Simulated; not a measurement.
Computed with DFT PBE, scalar-relativistic, plane waves, PAW. Settings: cutoff 420 eV, Γ-centred meshes spaced at most about 0.3 Å⁻¹, and about 0.25 Å⁻¹ or finer for metals (2π included), Gaussian smearing. No spin polarisation.

Each guess is relaxed in cell and atoms at zero pressure, on a coarse mesh first where it starts far from rest and then on a converged one. The steps can't lower the symmetry of the start, but it can rise. Energies are static (0 K, no zero-point motion).

Two unrelaxed guesses for MoRu5:

A.

```yaml
crystal:
  lattice:
    - [2.71431, 0.00000, 0.00000]
    - [-1.35716, 2.35066, 0.00000]
    - [0.00000, 0.00000, 13.29737]
  atoms:
    - { symbol: Mo, position: [0.00000, 0.00000, 0.50000] }
    - { symbol: Ru, position: [0.66667, 0.33333, 0.66667] }
    - { symbol: Ru, position: [0.33333, 0.66667, 0.33333] }
    - { symbol: Ru, position: [0.66667, 0.33333, 0.16667] }
    - { symbol: Ru, position: [0.00000, 0.00000, 0.00000] }
    - { symbol: Ru, position: [0.33333, 0.66667, 0.83333] }
```

B.

```yaml
crystal:
  lattice:
    - [2.72067, 0.00000, 0.00000]
    - [-1.36033, 2.35617, 0.00000]
    - [0.00000, 0.00000, 13.23531]
  atoms:
    - { symbol: Mo, position: [0.33333, 0.66667, 0.50000] }
    - { symbol: Ru, position: [0.66667, 0.33333, 0.00000] }
    - { symbol: Ru, position: [0.66667, 0.33333, 0.33333] }
    - { symbol: Ru, position: [0.66667, 0.33333, 0.66667] }
    - { symbol: Ru, position: [0.33333, 0.66667, 0.83333] }
    - { symbol: Ru, position: [0.33333, 0.66667, 0.16667] }
```

Question: Where do they end, and which end is lower?

Answer: B ends lower, by 102 meV/atom. A: P-3m1 at 14.1 Å³/atom → P-3m1 at 14.2 Å³/atom; B: P-6m2 at 14.1 Å³/atom → P-6m2 at 14.1 Å³/atom. Counting all near atoms (those within 1.25 times the shortest distance at each site), the end of A and the end of B both have Mo 12, Ru 12. End of A. Conventional cell: a = 2.713 Å, c = 13.343 Å. Around Mo lie 6 Mo at 2.71 Å and 6 Ru at 2.77 Å; Ru on a site of symmetry 3m is surrounded by 9 Ru at 2.70–2.71 Å and 3 Mo at 2.77 Å; around Ru on a second site of symmetry 3m lie 12 Ru at 2.69–2.71 Å; 1 more site not described. End of B. Conventional cell: a = 2.738 Å, c = 13.035 Å. Mo is surrounded by 6 Ru at 2.74 Å and 6 Mo at 2.74 Å; around Ru on a site of symmetry -6m2 lie 12 Ru at 2.65–2.74 Å; around Ru on a site of symmetry 3m lie 9 Ru at 2.67–2.74 Å and 3 Mo at 2.74 Å; 1 more site not described.

Ends held by symmetry can be saddle points. Neither end is the lowest form computed: that has Mo and Ru ordered on hcp sites, space group P-62m (No. 189) and lies 61 meV/atom below the better end. Even the lowest of the cells shown lies +0.03 eV/atom against the elements. Some structure types and database cells were kept out of the candidates from the start, so a known form may be missing.
